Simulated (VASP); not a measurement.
Crystal: SnS.

```xyz
2
Lattice="0.0000 2.9654 2.9654 2.9654 0.0000 2.9654 2.9654 2.9654 0.0000" Properties=species:S:1:pos:R:3 pbc="T T T"
Sn    0.0000    0.0000    0.0000
S     2.9654    2.9654    2.9654
```

The cell was built by a generator and needn't be a form met in nature.

The cell isn't the ideal one: hydrostatic strain +2.1%.

Base run:

```yaml
Program: VASP 6.6.1
Functional: r2SCAN
Potentials_or_basis: VASP PAW PBE potentials, release 64 (Sn_d, S)
Cutoff: 520 eV
k_mesh: 8 × 8 × 8
Occupations: fermi-dirac, width 0.02 eV
Spin: no spin polarisation
```

Its results: band gap on the k mesh 0.21 eV, direct; pressure -3.3 GPa.

Question: The run is repeated on the same cell with these changes: functional from r2SCAN to PBE; further incar settings from ALGO = Normal; EDIFF = 1e-06; NBANDS = 17 to ALGO = Normal; EDIFF = 1e-07; NBANDS = 17. What comes out?

Answer: Band gap on the k mesh 0.32 eV, direct; pressure -2.2 GPa.

Caveats: spin-orbit coupling is left out, which moves the levels of the heavy elements; the PAW data sets were made with another functional, which shifts forces and pressure a little (some runs).

A k mesh can miss the band edges.

Wall time of the runs with 2 atoms in the input: PBE single point, 26 s; r2SCAN single point, 68 s. They ran on one MPI rank of Intel Xeon Platinum 8488C (Sapphire Rapids). Launch command: `mpirun -np 1 vasp_std > vasp.out`. This isn't a like-for-like benchmark. The hosts were shared with other jobs, which can slow a run.
